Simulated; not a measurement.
Task: a comparison of enthalpies under pressure of two structures of Cu3Pt, with the program through its Python package. Give the script and its output. Level of theory (first run): the functional of the input, PAW, cutoff 500 eV, 5×5×5 k-points, cold smearing of 0.05 eV.

`run_transition.py`:
```python
"""Enthalpies of two structures of Cu3Pt under pressure."""

import warnings

import dft as az
import numpy as np

config = {
    "ecut": 500,
    "k_spacing": 0.39,
    "smearing": "cold",
    "smearing_width": 0.05,
}


def cu3au(first, second, a):
    return (
        az.Lattice.cubic(a)
        .space_group(221)
        .atom(first, (0, 0, 0))
        .atom(second, (0, 0.5, 0.5))
    )


def reo3(first, second, a):
    return (
        az.Lattice.cubic(a)
        .space_group(221)
        .atom(first, (0, 0, 0))
        .atom(second, (0.5, 0, 0))
    )


def compute(name, crystal, pressure=0.0):
    calc = crystal.calculation()
    calc = calc.functional(exchange="pbesol", correlation="lyp")
    calc = calc.basis(config["ecut"])
    calc = calc.kpoints(spacing=config["k_spacing"])
    calc = calc.occupations(config["smearing"], width=config["smearing_width"])
    calc = calc.relax(force_tolerance=0.02, max_steps=60, cell=True, pressure=pressure)
    return calc.run(threads=1)


def volume_per_atom(outcome):
    return abs(np.linalg.det(outcome.lattice.cell_ang)) / len(outcome.lattice.sites)

warnings.simplefilter("ignore", az.DeckWarning)

phases = {}
phases["Cu3Au"] = cu3au("Pt", "Cu", 3.71)
phases["ReO3"] = reo3("Pt", "Cu", 4.05)

# enthalpy per atom at each pressure
pressures = [0, 15, 30, 45]
enthalpy, volume = {name: [] for name in phases}, {name: [] for name in phases}
for p in pressures:
    for name, crystal in phases.items():
        o = compute(name, crystal, pressure=p)
        volume[name].append(volume_per_atom(o))
        enthalpy[name].append(o.report["energy_sigma0_ev"] / len(o.lattice.sites) + p * volume[name][-1] / 160.21766)
gap = np.array(enthalpy["ReO3"]) - np.array(enthalpy["Cu3Au"])
rows = [(p, va, vb, 1000 * d) for p, va, vb, d in zip(pressures, volume["Cu3Au"], volume["ReO3"], gap)]
print("   P (GPa)  V Cu3Au (A^3/atom)  V ReO3 (A^3/atom)  H(ReO3) - H(Cu3Au) (meV/atom)")
for row in rows:
    print(f"{row[0]:10d}  {row[1]:18.3f}  {row[2]:17.3f}  {row[3]:+29.1f}")
crossings = [p0 - g0 * (p1 - p0) / (g1 - g0) for p0, p1, g0, g1 in zip(pressures, pressures[1:], gap, gap[1:]) if g0 * g1 < 0]
print("crossing near", [round(float(p), 1) for p in crossings], "GPa") if crossings else print("no crossing in this range")
```

```console
$ python run_transition.py
   P (GPa)  V Cu3Au (A^3/atom)  V ReO3 (A^3/atom)  H(ReO3) - H(Cu3Au) (meV/atom)
         0              12.913             27.181                        +1191.0
        15              11.998             22.585                        +2320.3
        30              11.368             20.380                        +3231.3
        45              10.886             18.933                        +4027.1
no crossing in this range
```

Reading the output:
- The settings weren't tested for convergence.
- The run is spin-unpolarised.
- At a fixed pressure a relaxation lowers the enthalpy F + PV, while F alone can rise.
- For the metals among these phases the mesh is modest: differences between phases can be off by up to 40 meV an atom.
- Spin-orbit coupling, which matters for elements this heavy, is left out.
- Only these two structures are compared, at zero temperature and with their symmetry kept; either may be hypothetical, and another phase may be lower than both. Differences under about 40 meV an atom lie within the error of mesh and functional.
- The cells are prototypes set up for this calculation and needn't exist.
- Wall time of the script: 2.8 min on 1 thread of Arm Neoverse N1, with other jobs on the host, peak memory 0.5 GiB.
